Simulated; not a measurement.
Method: DFT PBE, scalar-relativistic, plane waves, PAW. Settings: cutoff 420 eV, Γ-centred meshes spaced at most about 0.3 Å⁻¹, and about 0.25 Å⁻¹ or finer for metals (2π included), Gaussian smearing. No spin polarisation.

Each guess is relaxed in cell and atoms at zero pressure, on a coarse mesh first where it starts far from rest and then on a converged one. The steps can't lower the symmetry of the start, but it can rise. Energies are static (0 K, no zero-point motion).

Two unrelaxed guesses for ScB2Sb3:

Guess 1.

```
CELL_PARAMETERS angstrom
3.26572 -4.97997 0.00000
3.26572 4.97997 0.00000
0.00000 0.00000 3.25069
ATOMIC_POSITIONS crystal
Sc 0.50000 0.50000 0.00000
B 0.21563 0.78437 0.00000
B 0.78437 0.21563 0.00000
Sb 0.00000 0.00000 0.00000
Sb 0.50000 0.00000 0.50000
Sb 0.00000 0.50000 0.50000
```

Guess 2.

```
CELL_PARAMETERS angstrom
3.39587 0.00000 0.00000
0.00000 3.39587 0.00000
0.00000 0.00000 10.28146
ATOMIC_POSITIONS crystal
Sc 0.50000 0.50000 0.00000
B 0.50000 0.50000 0.32482
B 0.50000 0.50000 0.67518
Sb 0.00000 0.00000 0.83907
Sb 0.00000 0.00000 0.16093
Sb 0.00000 0.00000 0.50000
```

Question: Where do they end, and which end is lower?

Answer: Guess 1 ends lower, by 118 meV/atom. Guess 1: Cmmm at 17.6 Å³/atom → Cmmm at 19.4 Å³/atom; Guess 2: P4/mmm at 19.8 Å³/atom → P4/mmm at 21.0 Å³/atom. The shortest distance is 2.42 Å (B–Sb) in the end of guess 1 and 2.29 Å (Sc–B) in the end of guess 2. End of guess 1. Conventional cell: a = 6.745 Å, b = 9.968 Å, c = 3.470 Å. Sc has 2 B at 2.46 Å, 10 Sb at 3.37–3.47 Å and 2 Sc at 3.47 Å; B is surrounded by 5 Sb at 2.42–2.53 Å and 1 Sc at 2.46 Å; Sb on a site of symmetry mmm is surrounded by 2 B at 2.53 Å and 2 Sc at 3.37 Å; 1 more site not described. End of guess 2. Conventional cell: a = 3.399 Å, c = 10.906 Å. Sc is surrounded by 2 B at 2.29 Å and 8 Sb at 3.34 Å; B has 1 Sc at 2.29 Å and 4 Sb at 2.40 Å; around Sb on a site of symmetry 4mm lie 4 B at 2.40 Å, 1 Sb at 3.14 Å and 4 Sc at 3.34 Å; 1 more site not described.

Cells without such a test can be saddle points. Shaken at random and relaxed again, the end of guess 1 falls into a cell with space group Pm (No. 6), 158 meV/atom lower and the lowest form computed, so it is a saddle point or a shallow minimum. Even the lowest of the cells shown lies +0.55 eV/atom against the elements. Spin–orbit coupling, which can matter for Sb, is left out. Some candidate types were left out of the draw beforehand, so a known form may be missing.
